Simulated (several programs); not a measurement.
**Many methods on one cell: FeI2 (2H monolayer)**

FeI2 as a 2H monolayer, relaxed with r2SCAN in the unnamed code, was computed with several methods. In-plane lattice: a = 3.719 Å, b = 3.719 Å, γ = 120.0°; thickness between the outer nuclei 3.25 Å. Fe has 6 I at 2.69 Å; I has 3 Fe at 2.69 Å and 1 I at 3.25 Å. No spin polarisation and no zero-point or thermal motion; the cell was built from a prototype and may be hypothetical.

```
CELL_PARAMETERS angstrom
3.71874 0.00000 0.00000
-1.85937 3.22052 0.00000
0.00000 0.00000 30.79303
ATOMIC_POSITIONS crystal
Fe 0.33333 0.66667 0.29227
I 0.66667 0.33333 0.34508
I 0.66667 0.33333 0.23947
```
Two periodic directions, a and b.

Gaps and times are for a single point on this cell. Times are rough, from shared hosts (AMD EPYC 7R13 Processor; AMD EPYC 9R45 96-Core Processor; NVIDIA H100 80GB HBM3), and each method has its own mesh and cell size. PM6 (MOPAC), PM7 (MOPAC), GFN1-xTB (tblite), GFN2-xTB (tblite) treat a cluster of cells at its zone centre, which samples few k points: where these miss a band edge, the gap comes out too large for that reason alone. Gaps from k meshes are read at a limited set of points (mesh, symmetry points, PBE's band edges), so each method's own least gap may be somewhat smaller. xTB and the PM methods were fitted mostly to molecules, and can miss a solid's gap by electronvolts. Minimal bases can be far off for gaps. Times of the plane-wave ladder aren't listed, since it ran on unlike processors and cards. The open d shell was run without spin, which may not be the ground state of these methods, hybrids least of all. d marks a direct gap, i an indirect one (no mark: not told apart), a dash a value that wasn't computed or didn't pass its checks.

```json
{"method": "GFN2-xTB (tblite)", "kind": "tight binding", "gap (eV)": "0.15", "atoms computed": "cluster", "processor time": "–"}
{"method": "GFN1-xTB (tblite)", "kind": "tight binding", "gap (eV)": "0.17", "atoms computed": "cluster", "processor time": "–"}
{"method": "light PBE (260 eV and a coarse mesh)", "kind": "light plane-wave", "gap (eV)": "overlap 0.27", "atoms computed": "3", "processor time": "3 s"}
{"method": "PBE/single zeta (GPAW)", "kind": "small basis", "gap (eV)": "overlap 0.08", "atoms computed": "3", "processor time": "–"}
{"method": "PBE", "kind": "semilocal", "gap (eV)": "overlap 0.36", "atoms computed": "3", "processor time": "–"}
{"method": "PM7 (MOPAC)", "kind": "semi-empirical", "gap (eV)": "7.29", "atoms computed": "cluster", "processor time": "–"}
{"method": "LDA", "kind": "semilocal", "gap (eV)": "overlap 0.33", "atoms computed": "3", "processor time": "–"}
{"method": "r2SCAN", "kind": "semilocal", "gap (eV)": "overlap 0.31", "atoms computed": "3", "processor time": "–"}
{"method": "PBE+SOC", "kind": "semilocal", "gap (eV)": "overlap 0.48", "atoms computed": "3", "processor time": "–"}
{"method": "PBE0", "kind": "hybrid", "gap (eV)": "1.74 i", "atoms computed": "3", "processor time": "–"}
{"method": "HSE06", "kind": "hybrid", "gap (eV)": "1.01 i", "atoms computed": "3", "processor time": "–"}
{"method": "PM6 (MOPAC)", "kind": "semi-empirical", "gap (eV)": "5.22", "atoms computed": "cluster", "processor time": "–"}
{"method": "HSE06+SOC", "kind": "hybrid", "gap (eV)": "0.97 d", "atoms computed": "3", "processor time": "–"}
```

With PBE and r2SCAN the bands overlap or touch, or nearly. Semilocal functionals can close a real gap, so this doesn't show a metal; small gaps of other methods may in turn close between the points read or with spin-orbit coupling, and the solid may be a semimetal.

Only the rows marked +SOC include spin-orbit coupling.
